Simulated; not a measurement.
Input and command of a plane-wave DFT calculation:

```yaml
crystal:
  lattice:
    - [5.5209722138, -0.0131240793, -0.0729185663]
    - [-0.0131240793, 5.4367379563, 0.0768741995]
    - [-0.0729185663, 0.0768741995, 5.3795030378]
  atoms:
    - { symbol: Hf, position: [-0.018223845, 0.4840897862, 0.2834782077] }
    - { symbol: Hf, position: [-0.0398959392, 0.4849814014, 0.7645607443] }
    - { symbol: Hf, position: [0.2162828293, -0.0018243974, 0.4745892297] }
    - { symbol: Hf, position: [0.780476055, 0.0675856124, 0.4735434264] }
    - { symbol: Hf, position: [0.5030344796, 0.7442023374, -0.0556548099] }
    - { symbol: Hf, position: [0.5147536776, 0.268964542, 0.0242104093] }
    - { symbol: W, position: [0.0063278157, -0.0148434927, 1.008883509] }
    - { symbol: W, position: [0.537244927, 0.4668442106, 0.5263892834] }
basis:
  ecutwfc: 420
kpoints:
  mp_grid: { grid: [4, 4, 4] }
hamiltonian:
  xc: pbe
scf:
  occupations: { method: gaussian, width: 0.1 }
output:
  forces: true
  stress: true
  eigenvalues: true
relax:
  adjacent_minimum: "off"
  f_tol: 0.015
  max_steps: 120
  cell: { stress_tol: 0.15 }
```

```bash
dft run input.yaml --threads 1 --pin off --max-ram 2560MiB --backend cpu --events-out ev --progress --plain --runs-dir out
```

Processor: Intel(R) Xeon(R) 6975P-C (Granite Rapids), 1 thread, on a host shared with other jobs.

Question: Estimate time, memory and problem size.

Answer: About 7 min on 1 thread of Intel(R) Xeon(R) 6975P-C (Granite Rapids) (shared host), peak memory 0.76 GiB. It solves 111 bands at 36 k points (the mesh reduced by the symmetry that the task leaves, which can be less than the crystal's) with about 3233 plane waves (on the last cell), in 74 SCF iterations over 9 ionic steps.
